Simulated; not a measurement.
Trial structure of Al3Cu, not yet relaxed:

```cif
data_structure
_symmetry_space_group_name_H-M 'P-6m2'
_symmetry_Int_Tables_number 187
_cell_length_a 2.7967
_cell_length_b 2.7967
_cell_length_c 8.8040
_cell_angle_alpha 90.000
_cell_angle_beta 90.000
_cell_angle_gamma 120.000
_cell_volume 59.64
loop_
_atom_site_label
_atom_site_type_symbol
_atom_site_symmetry_multiplicity
_atom_site_Wyckoff_symbol
_atom_site_fract_x
_atom_site_fract_y
_atom_site_fract_z
_atom_site_occupancy
Al1 Al 2 h 0.33333 0.66667 0.75000 1
Al2 Al 1 f 0.66667 0.33333 0.50000 1
Cu1 Cu 1 e 0.66667 0.33333 0.00000 1
```

These are results of DFT PBE, scalar-relativistic, plane waves, PAW, not measurements. Settings: cutoff 420 eV, Γ-centred mesh 6×6×2 on the computed 4-atom cell, Gaussian smearing of 0.10 eV; no spin polarisation.

Formation energies are uncorrected and refer to the elements' standard structures at the same level.

Task: What does a single point on this coarse mesh give?

Result: The pressure is 1.5 GPa (the mean over three directions, positive in compression), the largest force is 1.08 eV/Å, and the energy is −0.01 eV/atom against the elements. The shortest distance is 2.73 Å.

Task: How much does it gain on relaxing, and where does it end?

Result: Relaxing gains under 0.1 eV/atom (the start's value is from the coarse mesh, so the gain is rough) in 10 ionic steps and ends at −0.02 eV/atom on the finer mesh. The symmetry stays P-6m2 (No. 187). The volume per atom grows by 2.0 %, from 14.9 to 15.2 Å³. The shortest distance goes from 2.73 Å (Al–Cu and Al–Al) to 2.61 Å (Al–Cu). Conventional cell: a = 2.817 Å, c = 8.852 Å. Al on a site of symmetry 3m is surrounded by 3 Cu at 2.61 Å and 9 Al at 2.82–2.88 Å; Al on a site of symmetry -6m2 is surrounded by 12 Al at 2.82–2.88 Å; around Cu lie 6 Al at 2.61 Å and 6 Cu at 2.82 Å.

The last run used an 18×18×6 mesh (in the run's order of axes) for its 4-atom cell and Gaussian smearing of 0.10 eV. The k mesh leaves some 4 meV/atom of noise in the energy of each metallic cell. The relaxation can't lower the symmetry of the start. Symmetry constrained the relaxation, so the result can be a saddle point. Another cell of Al3Cu relaxed alike, in R-3m, lies 36 meV/atom lower, so this cell isn't the stable form at this level.

Wall times with 4 atoms in the input, where recorded: PBE single point, 1.1 s; PBE cell relaxation (3 runs), 4.7 to 96 s each. They ran on one thread of Intel Xeon Platinum 8488C (Sapphire Rapids). Launch command: `dft run input.yaml --threads 1 --pin off --max-ram 2560MiB --backend cpu --events-out ev --progress --plain --runs-dir out`. This isn't a like-for-like benchmark. The hosts were shared with other jobs. The program was a development build.
